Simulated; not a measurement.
## Energy, volume and coordination in GaSi

These are results of an electronic-structure code, DFT PBE, scalar-relativistic, plane waves, PAW, not measurements. Settings: cutoff 420 eV, Γ-centred meshes spaced at most about 0.3 Å⁻¹, and about 0.25 Å⁻¹ or finer for metals (2π included), Gaussian smearing. No spin polarisation.

Temperature and zero-point effects are left out. Rows are sorted by volume; energies count from the lowest form computed. Coordination counts Si atoms around Ga (those within 1.25 times the shortest such distance or 1.15 times the sum of covalent radii; a plus sign parts nearer from farther groups). The table shows 6 of 7 forms computed.

| row | form | source | atoms | coordination | V (Å³/atom) | gap on mesh (eV) | ΔE (meV/atom) |
| --- | --- | --- | --- | --- | --- | --- | --- |
| 1 | P-1 | invented | 4 | Ga 5 | 17.4 | 0 | 13 |
| 2 | CrB type, Cmcm | invented | 4 | Ga 5+2 | 17.7 | 0 | 7 |
| 3 | P4/mmm | invented | 2 | Ga 4 | 17.9 | 0 | 65 |
| 4 | MnP type, Pnma | invented | 8 | Ga 5+1 | 17.9 | 0 | 0 |
| 5 | rock salt type, Fm-3m | invented | 2 | Ga 6 | 18.0 | 0 | 83 |
| 6 | zinc blende type, F-43m | invented | 2 | Ga 4 | 22.6 | 0 | ? |

The cell of row 6:

```yaml
crystal:
  lattice:
    - [0.00000, 2.82747, 2.82747]
    - [2.82747, 0.00000, 2.82747]
    - [2.82747, 2.82747, 0.00000]
  atoms:
    - { symbol: Ga, position: [0.00000, 0.00000, 0.00000] }
    - { symbol: Si, position: [0.75000, 0.75000, 0.75000] }
```

Question: How far above the lowest form does the open row lie?

Answer: 83 meV/atom, which puts it above row 3 and level, within the accuracy, with row 5. Counting Si atoms around Ga, row 6 has Ga 4 and the lowest form (row 4) has Ga 5+1. The lowest form (row 4) holds Si–Si chains (shortest 2.45 Å); in row 6 the shortest Si–Si distance is 4.00 Å.

An observed structure of this formula, if there is one, may be missing.

For metals, differences of a few meV/atom aren't resolved. Cells relaxed within their symmetry can be saddle points. Some types were kept out of the candidates beforehand, so the set may lack a known form.
